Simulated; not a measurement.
All numbers below come from an electronic-structure code, DFT PBE, scalar-relativistic, plane waves, PAW. All cells share a 420 eV cutoff and Γ-centred k meshes spaced at most about 0.3 Å⁻¹ (about 0.25 or finer for metals, 2π included). No spin polarisation.

Each guess is relaxed in cell and atoms at zero pressure, on a coarse mesh first where it starts far from rest and then on a converged one. The steps can't lower the symmetry of the start, but it can rise. Energies are static (0 K, no zero-point motion).

Two unrelaxed guesses for Si4C:

Guess 1.

```xyz
5
Lattice="4.7984 0.0000 0.0000 -2.3992 4.1556 0.0000 0.0000 0.0000 3.7371" Properties=species:S:1:pos:R:3 pbc="T T T"
Si    0.0000    0.0000    0.0000
Si    3.1091    0.0000    0.0000
Si   -1.5545    2.6925    0.0000
Si    0.8447    1.4631    0.0000
C     0.0000    0.0000    1.8686
```

Guess 2.

```xyz
5
Lattice="-2.1581 2.1581 4.2951 2.1581 -2.1581 4.2951 2.1581 2.1581 -4.2951" Properties=species:S:1:pos:R:3 pbc="T T T"
Si    0.0000    2.1581    0.0000
Si    2.1581    0.0000    0.0000
Si    0.0000    0.0000    1.9560
Si    0.0000    0.0000    6.6342
C     0.0000    0.0000    0.0000
```

Question: Do they relax into the same structure? If not, which is lower?

Answer: No. Guess 2 ends lower, by 0.57 eV/atom. Guess 1: P-62m at 14.9 Å³/atom → P6/mmm at 16.2 Å³/atom; Guess 2: I4/mmm at 16.0 Å³/atom → I4/mmm at 12.5 Å³/atom. Counting Si atoms around C (those within 1.25 times the shortest such distance or 1.15 times the sum of covalent radii; a plus sign parts nearer from farther groups), the end of guess 1 has C 2 and the end of guess 2 has C 2+4. End of guess 1. Conventional cell: a = 5.146 Å, c = 3.543 Å. Si on a site of symmetry 6/mmm has 2 C at 1.77 Å and 6 Si at 2.57 Å; Si on a site of symmetry mmm has 6 Si at 2.57 Å; C has 2 Si at 1.77 Å. End of guess 2. Conventional cell: a = 4.410 Å, c = 6.435 Å. Si on a site of symmetry mmm is surrounded by 2 C at 2.21 Å; around Si on a site of symmetry 4mm lies 1 C at 1.88 Å; C is surrounded by 2 Si at 1.88 Å and 4 Si at 2.21 Å.

Ends held by symmetry can be saddle points. Neither end is the lowest form computed: that has Si and C ordered on diamond sites, space group I4_1/a (No. 88) and lies 0.55 eV/atom below the better end. Even the lowest of the cells shown lies +0.65 eV/atom against the elements. Some types were kept out of the candidates beforehand, so the set may lack a known form.
